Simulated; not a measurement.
# CrN: the effect of fixed moment

CrN:

```xyz
2
Lattice="2.6065 0.0000 0.0000 0.0000 2.6065 0.0000 0.0000 0.0000 2.6065" Properties=species:S:1:pos:R:3 pbc="T T T"
Cr    0.0000    0.0000    0.0000
N     1.3032    1.3032    1.3032
```

The cell comes from a database or a generator and needn't be the stable form of this composition.

Alike in all runs:

```yaml
Program: an electronic-structure code
Task: single point
Functional: PBE
Potentials_or_basis: built-in PAW
Cutoff: "420 eV (not typed: the program's choice for these potentials)"
k_mesh: 9 × 9 × 9
Occupations: fermi-dirac, width 0.05 eV
```

```tsv
fixed moment	spin	starting moments	energy over the lowest run (meV/atom)	pressure (GPa)
0	collinear spin, program default start	-	53.6	-32.4
0.8	collinear spin, ferromagnetic start	[0.8, 0.0] μB	0.0	-29.4
1.5	collinear spin, ferromagnetic start	[1.5, 0.0] μB	23.1	-22.2
2.2	collinear spin, ferromagnetic start	[2.2, 0.0] μB	166.2	-9.6
3	collinear spin, ferromagnetic start	[3.0, 0.0] μB	367.2	9.5
3.8	collinear spin, ferromagnetic start	[3.8, 0.0] μB	?	?
4.5	collinear spin, ferromagnetic start	[4.5, 0.0] μB	1350.1	42.8
6	collinear spin, ferromagnetic start	[6.0, 0.0] μB	3160.8	90.5
```

What does the run with fixed moment 3.8 give?

Energy over the lowest run 799.0 meV/atom; pressure 25.4 GPa.

Worked out: A parabola through the other rows of the energy over the lowest run, of slope 711 meV/atom per unit of fixed moment there, gives 893.3 meV/atom, against the run's 799.0. A parabola through the other rows of the pressure, of slope 24.8 GPa per unit of fixed moment there, gives 24.4 GPa, against the run's 25.4.

Caveats: the total moment is fixed, so each spin has its own Fermi level; the thresholds are loose for stress; a cell with one magnetic atom can't hold antiferromagnetic order, which such compounds often take (some runs); the pressure on the cell as given is tens of GPa (some runs).

Run times: 8 timed runs behind this (PBE single point; inputs of 2 atoms) needed 1.4 to 1.9 s of wall time each (median 1.5 s), on 2 threads of Arm Neoverse N1. Launch command: `dft run input.yaml --threads 2 --pin off --max-ram 5632MiB --backend cpu --events-out ev --progress --plain --runs-dir out`. The hosts were shared with other jobs. The program was a development build.
